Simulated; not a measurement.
Space group I4mm (No. 107). a = 3.971 Å, b = 3.971 Å, c = 12.169 Å, α = 90.00°, β = 90.00°, γ = 90.00°
```
atom  site  symmetry       x       y       z
  La    2a       4mm  0.0000  0.0000  0.1307
  Al    4b      2mm. 0.0000  0.5000  0.3793
  Al    2a       4mm  0.5000  0.5000  0.2260
   N    2a       4mm  0.0000  0.0000  0.3915
   N    2a       4mm  0.5000  0.5000  0.4083
```

Equation of state of this LaAl₃N₂ structure (not necessarily the ground state), with shape and atoms relaxed at each volume where symmetry leaves them free. It has no gap at any of these volumes. Computed with DFT PBE, scalar-relativistic, plane waves, PAW.

Plane waves to 420 eV, a k mesh through Γ of 12×12×12 on the computed 6-atom cell and Gaussian smearing (0.10 eV); no spin polarisation.

```json
{"V (Å³/atom)": "14.553", "E − E(largest V) (meV/atom)": "26.17", "P (GPa)": "8.83"}
{"V (Å³/atom)": "15.033", "E − E(largest V) (meV/atom)": "5.10", "P (GPa)": "5.41"}
{"V (Å³/atom)": "15.513", "E − E(largest V) (meV/atom)": "-6.38", "P (GPa)": "2.44"}
{"V (Å³/atom)": "15.992", "E − E(largest V) (meV/atom)": "-9.79", "P (GPa)": "-0.02"}
{"V (Å³/atom)": "16.472", "E − E(largest V) (meV/atom)": "-7.14", "P (GPa)": "-1.83"}
{"V (Å³/atom)": "16.952", "E − E(largest V) (meV/atom)": "0.00", "P (GPa)": "-3.12"}
```

Problem. Fit a third-order Birch–Murnaghan equation, E = E0 + (9V0B0/16)·[(x − 1)³B0' + (x − 1)²(6 − 4x)] with x = (V0/V)^(2/3), to E(V).

Solution. V0 = 16.01 Å³/atom, B0 = 67 GPa, B0' = 7.5.

Spin-orbit coupling is left out, which matters for the bands of heavy elements.

The slope of the tabulated pressures gives B = 71 GPa at V0, so the fit is only rough here.

The cell was found from a structure generator's guess, not taken from experiment.

Of two of the runs behind this (PBE cell relaxation; inputs of 6 atoms), the shorter took 64 s of wall time and the longer 5.2 min, on one thread of Arm Neoverse V2. Launch command: `dft run input.yaml --threads 1 --pin off --max-ram 2560MiB --backend cpu --events-out ev --progress --plain --runs-dir out`. The hosts were shared with other jobs. The program was a development build.
